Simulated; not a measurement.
CsAuCl$_{4}$ in the program, relaxation

Launch command:

```bash
dft run input.yaml --threads 2 --pin off --max-ram 2560MiB --backend cpu --events-out ev --progress --plain --runs-dir out
```

Input:

```yaml
crystal:
  lattice:
    - [0.0, 5.974685, 0.0]
    - [1.362242, -2.987343, 6.184569]
    - [9.880198, 0.0, 0.0]
  atoms:
    - { symbol: Cl, position: [0.313, 0.0374, 0.1446] }
    - { symbol: Cl, position: [0.7756, 0.9626, 0.3554] }
    - { symbol: Cl, position: [0.687, 0.9626, 0.8554] }
    - { symbol: Cl, position: [0.2244, 0.0374, 0.6446] }
    - { symbol: Cs, position: [0.7263, 0.5, 0.75] }
    - { symbol: Cs, position: [0.2737, 0.5, 0.25] }
    - { symbol: Cl, position: [0.1645, 0.371, 0.9306] }
    - { symbol: Cl, position: [0.2935, 0.629, 0.5694] }
    - { symbol: Cl, position: [0.8355, 0.629, 0.0694] }
    - { symbol: Cl, position: [0.7065, 0.371, 0.4306] }
    - { symbol: Au, position: [0.0, 0.0, 0.0] }
    - { symbol: Au, position: [0.5, 0.0, 0.5] }
  symmetry: { tolerance: 0.0003 }
kpoints:
  mp_grid: { grid: [4, 4, 2], shift: [0, 0, 0] }
magnetization:
  spin_polarized: false
scf:
  occupations: { method: fermi_dirac }
  lower_state_search: "off"
hamiltonian:
  pseudopotentials: { kind: paw }
  xc: r2scan
basis:
  ecutwfc: 500
  fft_grid_basis: typed
relax:
  max_steps: 80
output:
  forces: true
  stress: true
  eigenvalues: true
  bader: true
  populations: true
  elf: true
  write_potential: true
  volumetric_format: npy
  dos:
    e_range: [-12, 8]
    de: 0.05
    projected: { site_lists: { Au: [Au], Cl: [Cl], Cs: [Cs] } }
checkpoint:
  read: saved_state
```

Origin of the cell: a known structure type with other elements, at an estimated volume, so it need not be a known compound.

The smearing width isn't typed, so it takes its default of 0.1 eV.

The saved state is a converged single point of the same cell.

Excerpt of the output:

```
SCF iter   1: F=-46380.896672 eV  HF=-46380.888147 eV  Δρ=8.90e-4  dr2=1.13e-3  dr2_τ=1.00e-3
SCF iter   2: F=-46380.897403 eV  HF=-46380.896655 eV  Δρ=4.57e-4  dr2=1.76e-4  dr2_τ=3.16e-4  defer=2
SCF iter   3: F=-46380.897445 eV  HF=-46380.897347 eV  Δρ=1.64e-4  dr2=4.43e-5  dr2_τ=3.63e-5  defer=2
SCF iter   4: F=-46380.897611 eV  HF=-46380.897609 eV  Δρ=2.92e-5  dr2=2.47e-6  dr2_τ=8.37e-7  defer=2
SCF iter   5: F=-46380.897612 eV  HF=-46380.897612 eV  Δρ=7.93e-6  dr2=8.66e-8  dr2_τ=6.87e-8
relax step   1: F+E_penalty+E_count = -46380.897612 eV  Δ(F+E_penalty+E_count) = +0.000e0 eV  max|allowed force component| = 1.883e-1 eV/Å  Δτ_max = 0.0000 Å  (5 SCF iters, accepted)
relax step   2: F+E_penalty+E_count = -46380.906886 eV  Δ(F+E_penalty+E_count) = -9.274e-3 eV  max|allowed force component| = 2.843e-2 eV/Å  Δτ_max = 0.0246 Å  (5 SCF iters, dr2 threshold 2.22e-6 eV, accepted)
relax step   3: F+E_penalty+E_count = -46380.908874 eV  Δ(F+E_penalty+E_count) = -1.988e-3 eV  max|allowed force component| = 1.521e-2 eV/Å  Δτ_max = 0.0221 Å  (6 SCF iters, accepted)
relax step   4: F+E_penalty+E_count = -46380.909344 eV  Δ(F+E_penalty+E_count) = -4.707e-4 eV  max|allowed force component| = 9.668e-3 eV/Å  Δτ_max = 0.0087 Å  (5 SCF iters, accepted)
relax step   5: F+E_penalty+E_count = -46380.909604 eV  Δ(F+E_penalty+E_count) = -2.593e-4 eV  max|allowed force component| = 1.648e-3 eV/Å  Δτ_max = 0.0142 Å  (6 SCF iters, accepted)
SCF 6 converged in 2 iterations: F = -46380.909604 eV  dr2 = 1.08e-8
SCF converged after 2 iterations
Free energy (F): -46380.909604 eV
Harris-Foulkes:  -46380.909604 eV  (|F-HF|=1.37e-8)
Internal energy: -46380.909514 eV  (E = F + TS)
E sigma→0 (E₀):  -46380.909559 eV
Entropy (-TS):   -0.000090 eV (-0.007 meV/atom)
Fermi energy:    3.358322 eV
--- Per-component energies (eV) ---
  E_band       = -1378.639042
  E_kinetic    = 2774.026916
  E_local      = -10497.063779  (includes V_loc(G=0)·N_el)
  E_nonlocal   = 434.388234
  E_hartree    = 4253.574142
  E_xc         = -1591.673639
  E_vxc        = -1963.438082  (∫ρ·V_xc dr)
  E_paw        = -34976.679300  (= ΣΔE_a)
  E_vpaw       = -745.874010  (= ΣTr[D̂ρ^β])
  E_aug_tail   = 0.001783  (compensation charges beyond the density's cutoff)
  E_vtau       = 112.170350  (kinetic-family band-sum trace: ∫τ·v_τ [+ j·A + Jᵃ·Aᵃ] dr)
  E_ewald      = -6776.139729
  E_core_change = -1.344143  (= ΣΔE_core)
  E_smearing   = -0.000090  (= −TS)
  Σ components = -46380.909604   (vs F -46380.909604, Δ=0.00e0)
--- Forces (eV/Å), atoms counted from 1 ---
  atom   1  Cl     0.000418     0.000345    -0.000635
  atom   2  Cl    -0.000418     0.000345     0.000635
  atom   3  Cl    -0.000418    -0.000345     0.000635
  atom   4  Cl     0.000418    -0.000345    -0.000635
  atom   5  Cs    -0.000000    -0.001590    -0.000000
  atom   6  Cs     0.000000     0.001590     0.000000
  atom   7  Cl    -0.000961     0.000864    -0.000432
  atom   8  Cl     0.000961     0.000864     0.000432
  atom   9  Cl     0.000961    -0.000864     0.000432
  atom  10  Cl    -0.000961    -0.000864    -0.000432
  atom  11  Au    -0.000000    -0.000000     0.000000
  atom  12  Au     0.000000    -0.000000     0.000000
  max |Σ_I F_I| component: 0.0 eV/Å
--- Stress (GPa, compression-positive) ---
        0.900580      -0.000000       0.039665
       -0.000000       1.057559       0.000000
        0.039663       0.000000       0.860207
  P = ⅓ Tr σ = 0.9394 GPa (9.394 kbar)
--- Relaxed structure (5 steps of the walk, 5 accepted, 0 SCFs on fresh bases) ---
  F+E_penalty+E_count = -46380.909604 eV   max|allowed force component| = 1.648e-3 eV/Å
  atoms:
    - { symbol: Cl, position: [0.317061, 0.044652, 0.142099] }
    - { symbol: Cl, position: [0.772409, 0.955348, 0.357901] }
    - { symbol: Cl, position: [0.682939, 0.955348, 0.857901] }
    - { symbol: Cl, position: [0.227591, 0.044652, 0.642099] }
    - { symbol: Cs, position: [0.722018, 0.500000, 0.750000] }
    - { symbol: Cs, position: [0.277982, 0.5, 0.25] }
    - { symbol: Cl, position: [0.157400, 0.367955, 0.927806] }
    - { symbol: Cl, position: [0.289445, 0.632045, 0.572194] }
    - { symbol: Cl, position: [0.842600, 0.632045, 0.072194] }
    - { symbol: Cl, position: [0.710555, 0.367955, 0.427806] }
    - { symbol: Au, position: [0.0, 0.0, 0.0] }
    - { symbol: Au, position: [0.500000, 0.0, 0.5] }
--- Löwdin populations: 12 sites ---
  site symbol       q [e]
     0     Cl      7.3807
     1     Cl      7.3807
     2     Cl      7.3807
     3     Cl      7.3807
     4     Cs      8.2475
     5     Cs      8.2475
     6     Cl      7.3792
     7     Cl      7.3792
     8     Cl      7.3792
     9     Cl      7.3792
    10     Au     17.9754
    11     Au     17.9754
  spilling = 0.004595 (of n_electrons = 112.000000)
--- Bader charges: 12 sites ---
  site symbol  charge [e]  shift [e]
     0     Cl     -0.4234     0.0019
     1     Cl     -0.4234     0.0019
     2     Cl     -0.4234     0.0019
     3     Cl     -0.4234     0.0019
     4     Cs      0.8802     0.0000
     5     Cs      0.8802     0.0000
     6     Cl     -0.4351     0.0018
     7     Cl     -0.4351     0.0018
     8     Cl     -0.4351     0.0018
     9     Cl     -0.4351     0.0018
    10     Au      0.8368     0.0075
    11     Au      0.8368     0.0075
  estimated error of the sums over rays = 1.2e-4 e
```

Before:

Space group C2/c (No. 15); the run's cell has a = 5.975 Å, b = 7.002 Å, c = 9.880 Å, α = 78.78°, β = 90.00°, γ = 115.25°. Shortest distances: Au–Cl 2.30 Å, Cl–Cl 3.25 Å, Cl–Cs 3.44 Å.

The relaxed structure.

Space group C2/c (No. 15); the run's cell has a = 5.975 Å, b = 7.002 Å, c = 9.880 Å, α = 78.78°, β = 90.00°, γ = 115.25°. Shortest distances: Au–Cl 2.29 Å, Cl–Cl 3.24 Å, Cl–Cs 3.47 Å.

```yaml
Free_energy_lowered_by: 1.0 meV/atom
Final_pressure: 0.94 GPa
Relaxation_steps_listed: 5
```

Caveats: no spin-orbit coupling, though heavy elements are present; the SCF threshold is looser than advised for a stress; the relaxation held the start's symmetry, so the end may be a saddle point.

The run took 190 s of wall time on 2 CPU thread(s) of a shared host, from a saved density.
